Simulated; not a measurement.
# Mg started on a K site and K started on a Zn site in perovskite KZnF3, 40 atoms, charge 0

Wanted: geometry and frontier levels of the defect cell, compared across PBEsol and HSE06.

All numbers are computed with an electronic-structure code (PAW, plane waves).

## (1) The system as built

40 atoms (8 K, 1 Mg, 7 Zn, 24 F); a = 8.105 Å, b = 8.105 Å, c = 8.105 Å, α = 90.00°, β = 90.00°, γ = 90.00°. All atoms were shaken off their sites by about 0.02 Å along each axis. Defect site 1: (0.500, 0.500, 0.500). Defect site 2: (0.250, 0.250, 0.250).

Plan of the steps: (2) PBEsol relaxation at the single k point (¼, ¼, ¼), on 8 threads of AMD EPYC 7R43; (3) HSE06 single point at the single k point (¼, ¼, ¼), on 8 threads of AMD EPYC 7R43.

## (2) PBEsol relaxation in the fixed cell

Contents of in.yaml:

```yaml
crystal:
  lattice:
    - [8.104526, 0.000000, 0.000000]
    - [0.000000, 8.104526, 0.000000]
    - [0.000000, 0.000000, 8.104526]
  atoms:
    - { symbol: K, position: [0.002892, 0.996875, 0.002359] }
    - { symbol: K, position: [0.998698, 0.001172, 0.499816] }
    - { symbol: K, position: [0.003888, 0.502573, 0.001832] }
    - { symbol: K, position: [0.002347, 0.501443, 0.504747] }
    - { symbol: K, position: [0.500596, 0.003072, 0.998721] }
    - { symbol: K, position: [0.502283, 0.999532, 0.497557] }
    - { symbol: K, position: [0.499548, 0.502228, 0.999559] }
    - { symbol: K, position: [0.250877, 0.249792, 0.253767] }
    - { symbol: Mg, position: [0.504009, 0.500548, 0.499197] }
    - { symbol: Zn, position: [0.250119, 0.251537, 0.745278] }
    - { symbol: Zn, position: [0.254423, 0.749771, 0.246836] }
    - { symbol: Zn, position: [0.250765, 0.757345, 0.751271] }
    - { symbol: Zn, position: [0.750456, 0.247672, 0.244426] }
    - { symbol: Zn, position: [0.753803, 0.255254, 0.749671] }
    - { symbol: Zn, position: [0.749122, 0.748834, 0.248835] }
    - { symbol: Zn, position: [0.747534, 0.746763, 0.749601] }
    - { symbol: F, position: [0.250389, 0.249115, 0.001682] }
    - { symbol: F, position: [0.252678, 0.252351, 0.498864] }
    - { symbol: F, position: [0.252532, 0.752699, 0.996678] }
    - { symbol: F, position: [0.249690, 0.747682, 0.498405] }
    - { symbol: F, position: [0.753206, 0.248741, 0.995209] }
    - { symbol: F, position: [0.750137, 0.247853, 0.492246] }
    - { symbol: F, position: [0.749489, 0.745857, 0.000307] }
    - { symbol: F, position: [0.747203, 0.751391, 0.500402] }
    - { symbol: F, position: [0.995752, 0.249618, 0.251029] }
    - { symbol: F, position: [0.002840, 0.250386, 0.747284] }
    - { symbol: F, position: [0.999979, 0.746694, 0.248861] }
    - { symbol: F, position: [0.001511, 0.744085, 0.748882] }
    - { symbol: F, position: [0.500556, 0.244515, 0.245922] }
    - { symbol: F, position: [0.499799, 0.248945, 0.748099] }
    - { symbol: F, position: [0.503363, 0.750897, 0.251251] }
    - { symbol: F, position: [0.497847, 0.749561, 0.754998] }
    - { symbol: F, position: [0.250336, 0.996337, 0.248762] }
    - { symbol: F, position: [0.248557, 0.999675, 0.750457] }
    - { symbol: F, position: [0.251547, 0.501094, 0.248355] }
    - { symbol: F, position: [0.251148, 0.498974, 0.752266] }
    - { symbol: F, position: [0.749083, 0.001602, 0.249509] }
    - { symbol: F, position: [0.748721, 0.003461, 0.752609] }
    - { symbol: F, position: [0.748329, 0.504277, 0.249332] }
    - { symbol: F, position: [0.749295, 0.504045, 0.744336] }
  symmetry: { detect: false }
kpoints:
  mp_grid: { grid: [1, 1, 1], shift: [0.25, 0.25, 0.25] }
hamiltonian:
  xc: pbesol
scf:
  occupations: { method: fermi_dirac, width: 0.01 }
relax:
  f_tol: 0.03
  max_steps: 80
  escape_saddle: false
  adjacent_minimum: "off"
output:
  forces: true
  eigenvalues: true
  populations: true
  write_density: true
  write_potential: true
  elf: true
  volumetric_format: npy
```

Started as:

```sh
> dft run in.yaml --threads 8 --pin off --max-ram 13300MiB --runs-dir r --events-out ev --progress --plain
```

The runs that follow: HSE06 single point.

Before running it: what results should come out? Wanted: for each run, top filled to lowest empty.

As calculated:

| level | time | top filled to lowest empty (eV) |
| --- | --- | --- |
| PBEsol, relaxation | 1.9 min (8 CPU threads) | 4.84 |
| HSE06 | 93 s (8 CPU threads) | 7.36 |

```
     quantity                              value
   relaxation  18 recorded steps, 6.73 eV gained
largest shift                       1.30 Å (F18)
```

**In words.** The relaxation lowers the energy by 6.73 eV; the largest shift is 1.30 Å (F18). At the same k points, PBEsol gives a spacing 2.52 eV smaller than the 7.36 eV of HSE06. In a defect cell this spacing can involve defect levels, so it need not be the gap.
